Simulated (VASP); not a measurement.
# Cd: kinetic-energy density

Cd, P6_3/mmc (no. 194), 2 atoms in the cell. PBE; PAW potentials Cd (PBE set).

## Input

INCAR:
```
SYSTEM = Cd
PREC = Accurate
ENCUT = 520
EDIFF = 1E-7
ISMEAR = 1
SIGMA = 0.1
LREAL = .FALSE.
LASPH = .TRUE.
ALGO = Normal
NELM = 100
ISIF = 2
LWAVE = .FALSE.
LCHARG = .TRUE.
LTAU = .TRUE.
```

KPOINTS:
```
k-points
0
Gamma
  9 9 4
```

POSCAR:
```
Cd
1.0
    2.9788700000      0.0000000000      0.0000000000
   -1.4894350000      2.5797770946      0.0000000000
    0.0000000000      0.0000000000      5.6176500000
Cd
2
Direct
    0.6666666667      0.3333333333      0.7500000000
    0.3333333333      0.6666666667      0.2500000000
```

Commands:
```
cat potpaw_PBE.64/Cd/POTCAR > POTCAR
mpirun -np 1 vasp_std > vasp.out
```

## Result

- Kinetic energy of the pseudo orbitals (eV): 452.65

VASP 6.6.1 took 12 s on 1 core (Intel Xeon Platinum 8488C (Sapphire Rapids)), a shared host.
